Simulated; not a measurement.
LaSe, relaxed from a PbO-type start to space group Pm-3m (read at 0.02 Å): a workflow

The computed numbers are results of PBE, scalar-relativistic (no spin polarisation) in a plane-wave PAW code at 420 eV, Γ-centred 6×6×10 mesh, 0.05 eV Gaussian smearing. The datasets are the program's generated set soft_2.

This is a trial structure; measured cells of the compound in the Crystallography Open Database are in space group Fm-3m (rock salt).

Starting cell:

```
CELL_PARAMETERS angstrom
4.86251 0.00000 0.00000
0.00000 4.86251 0.00000
0.00000 0.00000 6.12717
ATOMIC_POSITIONS crystal
La 0.50000 0.00000 0.23680
La 0.00000 0.50000 0.76320
Se 0.00000 0.00000 0.00000
Se 0.50000 0.50000 0.00000
```

The steps in volume:

| run | level | k-mesh | kind | V (Å³/atom) | P (GPa) | E − E(final) (meV/atom) | gap on the mesh (eV) |
| --- | --- | --- | --- | --- | --- | --- | --- |
| 1 | PBE | 8×8×6 | cell and atoms relaxed | 25.59 | 0.0 | 2.3 | metal |
| 2 | PBE | 6×6×10 | cell and atoms relaxed | 25.61 | 0.0 | 0.0 | metal |

Cell and atoms are those of this level's equilibrium.

The final structure (symmetry read at 0.01 Å). Symmetry: P4/mmm, No. 123, tetragonal system. Conventional cell: a = 3.720 Å, b = 3.720 Å, c = 3.701 Å, α = 90.00°, β = 90.00°, γ = 90.00°. Around La (site symmetry 4/mmm) lie 8 Se at 3.22 Å. Se (site symmetry 4/mmm) is surrounded by 8 La at 3.22 Å. (Neighbours are counted to 15 % beyond the shortest distance.)

- At the final geometry the gap, band path included, is zero (metallic).
- The equation of state gives B0 = 69 GPa and B0′ = 4.4.
- Against the elements' standard states, run alike and uncorrected, the formation energy is -1.75 eV/atom.
- The runs in the table took roughly 14 core-minutes.

**Why it comes out so.**

A formal count (La³⁺, Se²⁻) leaves 1 electron a formula unit beyond the anions' closed shells. It goes into the bands above the anion p states, which fits the metal found.

These numbers lack spin–orbit coupling.
